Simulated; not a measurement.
# Structures of AsSe3: which is lowest?

Plane-wave DFT with scalar-relativistic PAW potentials, cutoff 420 eV, Γ-centred meshes chosen by cell and gap, Gaussian smearing with energies taken to zero width. Every cell was relaxed (cell and atoms) in a run of its own, within the symmetry of its start. Functional: PBE.

Relaxed structures (starts from databases or built by putting these elements on another compound's sites):
A. R-3c, 8 atoms in the computed cell, a = 6.768 Å, c = 13.638 Å; sites (symmetry × multiplicity) As -3. × 6, Se .2 × 18; start: built
B. P6_3/mmc, 8 atoms in the computed cell, a = 4.617 Å, c = 11.397 Å; sites (symmetry × multiplicity) As -6m2 × 2, Se -6m2 × 2 + 3m. × 4; start: built

Task: Rank them by energy. Could pressure change the order?

Result:
| structure | group | E − E(lowest) (meV/atom) | V (Å³/atom) | gap on mesh (eV) |
| --- | --- | --- | --- | --- |
| A | R-3c | 0.0 | 22.54 | 0.00 |
| B | P6_3/mmc | 19.1 | 26.29 | 0.00 |

A is lowest, 19 meV/atom under B. The lowest is also the densest of these, so pressure wouldn't bring one of the others in at first order. Other structures may lie lower than all of these, and vibrations aren't counted.

Of two timed runs behind this (PBE cell relaxation; inputs of 8 atoms), the shorter needed 80 s of wall time and the longer 5.1 min, on one thread of AMD EPYC 7R43 (Zen 3) or Intel Xeon 6975P-C (Granite Rapids). The hosts were shared with other jobs. The program was a development build.
